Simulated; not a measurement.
Relaxed sheet of WS₂ (a trial structure of the 1T type):

```yaml
crystal:
  lattice:
    - [3.16829, 0.00000, 0.00000]
    - [-1.58414, 2.74382, 0.00000]
    - [0.00000, 0.00000, 32.00000]
  periodic: [true, true, false]
  atoms:
    - { symbol: W, position: [0.00000, 0.00000, 0.50000] }
    - { symbol: S, position: [0.33333, 0.66667, 0.54978] }
    - { symbol: S, position: [0.66667, 0.33333, 0.45022] }
```

Computed with DFT PBE+D3(BJ), scalar-relativistic, plane waves, PAW. Plane waves to 420 eV, a k mesh through Γ of 15×15×1 on the computed 3-atom cell and Gaussian smearing (0.10 eV); no spin polarisation. The sheet is isolated along c (Coulomb cut-off).

Atoms relax at each strain; stress is positive in compression. Unstrained: gap none (metal or semimetal), thickness 3.186 Å.

Under biaxial strain:

| strain (%) | ΔE (meV/cell) | σxx (N/m) | σyy (N/m) | gap | thickness (Å) |
| --- | --- | --- | --- | --- | --- |
| -4 | 85.1 | 4.79 | 4.79 | none (metal or semimetal) | 3.325 |
| -2 | ? | ? | ? | ? | ? |
| +2 | 20.3 | -1.90 | -1.90 | none (metal or semimetal) | 3.116 |
| +4 | 81.3 | -3.64 | -3.64 | none (metal or semimetal) | 3.051 |
| +7 | 243.9 | -5.60 | -5.60 | none (metal or semimetal) | 2.946 |

Task: Fill in the missing row.

Result: ΔE (meV/cell): 19.0, σxx (N/m): 1.89, σyy (N/m): 1.89, gap: none (metal or semimetal), thickness (Å): 3.259.

Spin-orbit coupling is left out, which matters for the bands of heavy elements.

Wall time of the runs with 3 atoms in the input, where recorded: PBE+D3(BJ) cell relaxation, 32 s; PBE+D3(BJ) relaxation (5 runs), 31 to 42 s each. They ran on one thread (processor not recorded). The times give a sense of scale, and aren't a controlled comparison. The program was a development build.
